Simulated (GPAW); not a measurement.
VAs:

```
V As
1.0
     3.06811    0.00000    0.00000
     0.00000    3.06811    0.00000
     0.00000    0.00000    3.06811
V As
1 1
Direct
  0.00000 0.00000 0.00000
  0.50000 0.50000 0.50000
```

The cell was built by a generator and needn't be a form met in nature.

Base run:

| Property | Result |
| --- | --- |
| Program | GPAW 26.7.0 |
| Functional | r2SCAN |
| Potentials or basis | GPAW PAW data sets (gpaw-data 1.2.1) |
| Cutoff | 600 eV |
| Basis | pw |
| k mesh | 7 × 7 × 7 |
| Occupations | fermi-dirac, width 0.05 eV |
| Spin | collinear spin, ferromagnetic start |
| Starting moments | [2.0, 0.0] μB |
| Hubbard terms | V d U = 8 eV |

Its results: band gap on the k mesh none (metal or under the smearing width); pressure 56.6 GPa; net moment 2.49 μB per cell; site moments V +2.68; As -0.27 μB.

Task: The run is repeated on the same cell with these changes: hubbard terms from V d U = 8 eV to V d U = 1 eV. What comes out?

Result: Band gap on the k mesh none (metal or under the smearing width); pressure 14.3 GPa; net moment 2.35 μB per cell; site moments V +2.21; As -0.20 μB.

Caveats: the PAW data sets were made with another functional, which shifts forces and pressure a little; the U is typed as a test and isn't derived for this compound; the pressure on the cell as given is tens of GPa (some runs).

Of two timed runs behind this (inputs of 2 atoms), the shorter took 2.3 min of wall time and the longer 3 min, on one thread of Arm Neoverse V1. The hosts were shared, so the times are rough.
